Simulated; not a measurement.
input.yaml

```yaml
crystal:
  lattice:
    - [4.2696732638, 0.0, 0.0]
    - [-2.1348366319, 3.6976455123, 0.0]
    - [0.0, 0.0, 2.6831934033]
  atoms:
    - { symbol: Ru, position: [0.0, 0.0, 0.0] }
    - { symbol: Ru, position: [0.3333333333, 0.6666666667, 0.5] }
    - { symbol: Ru, position: [0.6666666667, 0.3333333333, 0.5] }
hamiltonian:
  xc: pbe
  pseudopotentials:
    kind: paw
    paw:
      Ru: "pseudopotentials/Ru.paw"
basis:
  ecutwfc: 420
  fft_grid_basis: typed
kpoints:
  mp_grid: { grid: [11, 11, 15], shift: [0, 0, 0] }
magnetization:
  spin_polarized: false
scf:
  occupations: { method: fermi_dirac, width: 0.1 }
```

Output

```
Engine: dft, x86_64-unknown-linux-gnu
Pseudopotentials: kind: paw
Pseudopotential: Ru, paw, valence charge 16, recommended cutoff 420 eV (normal) 
Functional definition: PBE
  parameter kappa = 0.804
  parameter beta = 0.06672455060314922
  exchange = pbe_x(kappa = kappa, mu = beta*pi^2/3)
  correlation = pbe_c(beta = beta)
Crystal: 3 atoms, lattice volume = 42.362 Å³
Basis set: ecut = 420 eV, 843 PW (Γ)
Bands: 29, of which v1, the nominal top of the filled ones, is band 24 counted from 1 (23 counted from 0)
Symmetry: 24 space group operations
Space group: P6/mmm (ITA 191), of the structure as read, at distance tolerance 3.5e-5 Å
k-points: 128 of 1815
Non-local potential: Ru, projectors of the file, l = 0: 3, l = 1: 2, l = 2: 2, l = 3: 1
PAW form: soft (Blöchl's): semilocal exchange-correlation on the pseudo side does not see the compensation charge
PAW one-centre angular grid: Ru, 590 points (default); XC on 64 Gauss nodes
Initial density: superposition of atomic densities (neutral atoms: chi_scale 0, normalization atom), corrected by the library's trained network
Initial wavefunctions: pseudopotential atomic-orbital guess
Functional: x = pbe(κ = 0.804, μ = 0.2195149727645171), c = pbe(β = 0.06672455060314922)
SCF iter   1: F=—  HF=-17635.347935 eV  |F-HF|=—  |Δ(HF+E_count)|=         —  Δρ=9.21e-3  dr2=1.72e-2  ethr=1.77e-3  ⟨swp⟩=4.9  Hψ=13029  notcnv=0
SCF iter   2: F=—  HF=-17635.350311 eV  |F-HF|=—  |Δ(HF+E_count)|=   2.38e-3  Δρ=5.13e-3  dr2=8.29e-3  ethr=3.59e-5  ⟨swp⟩=2.3  Hψ=6624  notcnv=0
SCF iter   3: F=—  HF=-17635.350930 eV  |F-HF|=—  |Δ(HF+E_count)|=   6.19e-4  Δρ=4.84e-4  dr2=8.21e-5  ethr=1.73e-5  ⟨swp⟩=1.2  Hψ=3831  notcnv=0
SCF iter   4: F=—  HF=-17635.350926 eV  |F-HF|=—  |Δ(HF+E_count)|=   3.64e-6  Δρ=1.06e-4  dr2=5.47e-6  ethr=1.71e-7  ⟨swp⟩=2.1  Hψ=6257  notcnv=0
SCF iter   5: F=—  HF=-17635.350926 eV  |F-HF|=—  |Δ(HF+E_count)|=   6.23e-8  Δρ=2.80e-5  dr2=2.60e-7  ethr=1.14e-8  ⟨swp⟩=2.1  Hψ=6605  notcnv=0
SCF iter   6: F=-17635.350926 eV  HF=-17635.350926 eV  |F-HF|=2.94e-9  |Δ(HF+E_count)|=   7.53e-8  Δρ=5.16e-6  dr2=5.91e-9  ethr=2.08e-10  ⟨swp⟩=2.5  Hψ=7602  notcnv=0
SCF 1 converged in 6 iterations: F = -17635.350926 eV  dr2 = 5.91e-9
SCF converged after 6 iterations
Free energy (F): -17635.350926 eV
Harris-Foulkes:  -17635.350926 eV  (|F-HF|=2.94e-9)
Internal energy: -17635.230658 eV  (E = F + TS)
E sigma→0 (E₀):  -17635.290792 eV
Entropy (-TS):   -0.120268 eV (-40.089 meV/atom)
Fermi energy:    22.596992 eV
--- Per-component energies (eV) ---
  E_band       = -205.588084
  E_kinetic    = 1541.318397
  E_local      = -3924.009824  (includes V_loc(G=0)·N_el)
  E_nonlocal   = 1030.328075
  E_hartree    = 1264.347457
  E_xc         = -570.710038
  E_vxc        = -716.401957  (∫ρ·V_xc dr)
  E_paw        = -10382.556501  (= ΣΔE_a)
  E_vpaw       = -665.512808  (= ΣTr[D̂ρ^β])
  E_aug_tail   = -0.000478  (compensation charges beyond the density's cutoff)
  E_ewald      = -6593.947746
  E_smearing   = -0.120268  (= −TS)
  E_closure    = -0.000000  (closes the sum)
  Σ components = -17635.350926   (vs F -17635.350926, Δ=0.00e0)
```

Launched by

```sh
dft run input.yaml --threads 1 --pin off --max-ram 3584MiB --backend cpu --events-out ev --progress --plain --runs-dir out
```

On 1 thread of Intel(R) Xeon(R) Platinum 8259CL CPU @ 2.50GHz (Skylake/Cascade Lake) (shared host) this took about 8.6 s of wall time and 8.2 s of CPU time.
